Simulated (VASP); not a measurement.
Wanted: the native input for a VASP 6.6.1 run.

```yaml
Task: single point
Functional: PBE
Potentials_or_basis: VASP PAW PBE potentials, release 64 (Be, Te)
Cutoff: 520 eV
k_mesh: 9 × 9 × 9
Occupations: fermi-dirac, width 0.05 eV
Spin: no spin polarisation
Further_INCAR_settings: ALGO = Normal; EDIFF = 1e-07; NBANDS = 11
```

The structure of BeTe lies in POSCAR:

```
BeTe
1.0
    0.0000000000      2.6803100000      2.6803100000
    2.6803100000      0.0000000000      2.6803100000
    2.6803100000      2.6803100000      0.0000000000
Be Te
1 1
Direct
    0.4947420000      0.4930150000      0.4921820000
    0.0046630000      0.0039400000      0.0019800000
```

The cell was built by a generator and needn't be a form met in nature.

The cell isn't the ideal one: atoms moved at random, drawn with an rms of 0.05 Å.

One way to write it, as run:

INCAR

```
SYSTEM = BeTe
PREC = Accurate ; ENCUT = 520
EDIFF = 1E-7 ; ISMEAR = -1
SIGMA = 0.05 ; LREAL = .False.
LASPH = .True. ; NELM = 60
ALGO = Normal ; ISIF = 2
LWAVE = .False. ; LCHARG = .False.
GGA = PE ; NBANDS = 11
```

KPOINTS

```
regular mesh
0
Gamma
  9 9 9
  0 0 0
```

Potentials or basis: VASP PAW PBE potentials, release 64 (Be, Te).

Launch:

```console
$ cat potpaw_PBE.64/Be/POTCAR potpaw_PBE.64/Te/POTCAR > POTCAR
$ mpirun -np 1 vasp_std > vasp.out
```

Results of the run:

The pressure is 0.2 GPa and the largest force is 0.049 eV/Å. The band gap on the k mesh is none (metal or under the smearing width).

It took 3.3 min on 1 thread of Intel(R) Xeon(R) Platinum 8175M CPU @ 2.50GHz (Skylake/Cascade Lake), on a shared host, peak memory 0.29 GiB.
